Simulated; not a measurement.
**Which arrangement of a defect in zincblende SiC is lowest?**

Calculated with an electronic-structure code (density functional theory, PAW, plane waves); no spin–orbit coupling unless a column names it. Supercell Si30GeC32, charge 0, a = 8.714 Å, b = 8.714 Å, c = 8.714 Å, α = 90.00°, β = 90.00°, γ = 90.00°, the single k point (¼, ¼, ¼) without its symmetry partners. All starts hold the same atoms, so total energies compare directly. Each was relaxed with PBEsol in a fixed cell; other functionals are single points on PBEsol atoms.

Starts (places in fractions of the cell):
- start 1: Ge started on a Si site and a Si vacancy, 7.55 Å apart on the ideal sites at (0.500, 0.500, 0.500; 0.000, 0.000, 0.000)
- start 2: Ge started on a Si site and a Si vacancy, 5.34 Å apart on the ideal sites at (0.500, 0.500, 0.500; 0.250, 0.250, 0.000)
- start 3: Ge started on a Si site and a Si vacancy, 3.08 Å apart on the ideal sites at (0.500, 0.500, 0.500; 0.250, 0.250, 0.500)
- start 4: Ge started on a Si site and a Si vacancy, 4.36 Å apart on the ideal sites at (0.500, 0.500, 0.500; 0.000, 0.500, 0.500)

Task: Which start is likely to end lowest, and by about how much?

Result: PBEsol: start 4, by 0.02 eV over the next; r²SCAN: start 4, by 0.02 eV over the next.

```tsv
start	PBEsol energy above the lowest (eV)	r²SCAN energy above the lowest (eV)	moment (μB; PBEsol, r²SCAN)	nearest atoms at the end (Å)
start 1	0.02	0.02	2.0; 2.0 (absolute 3.8)	C 1.95, C 1.95, C 1.95, C 1.96
start 2	0.02	0.03	2.0; 2.0 (absolute 3.8)	C 1.95, C 1.95, C 1.95, C 1.96
start 3	0.07	0.08	2.0; 2.0 (absolute 3.8)	C 1.90, C 1.95, C 1.95, C 1.97
start 4	0.00	0.00	2.0; 2.0 (absolute 3.8)	C 1.95, C 1.95, C 1.95, C 1.96
```

The functionals agree on the lowest. The two lowest structures lie within 0.02 eV by r²SCAN, inside the errors of such a cell. In start 4 the two lie half a cell apart, so each meets a partner on both sides. By r²SCAN, against the pair started farthest apart (start 1), the nearest (start 3) lies 0.06 eV higher, and the lowest (start 4) binds by 0.02 eV; the far pair isn't yet free of its partner and images.

Nearest atoms count from the first placed atom, else from the first vacant site. Each end is a point of small forces, not tested as a minimum, and a lower structure may exist that no start reached.

Wall time of the runs with 63 atoms in the input: PBEsol relaxation (4 runs), 4.4 to 54 s each on 7 to 8 threads, plus one NVIDIA GB200 GPU for one of the runs; r2SCAN single point (4 runs), 4.4 to 51 s each on 7 to 8 threads, plus one NVIDIA GB200 GPU for one of the runs. They ran on 7 to 8 threads of Arm Neoverse V2, plus one NVIDIA GB200 GPU for 2 of the runs. Launch command of the longest: `dft run in.yaml --threads 7 --pin off --max-ram 13300MiB --runs-dir r --events-out ev --progress --plain`. This isn't a like-for-like benchmark. The hosts were shared with other jobs. The program was a development build.
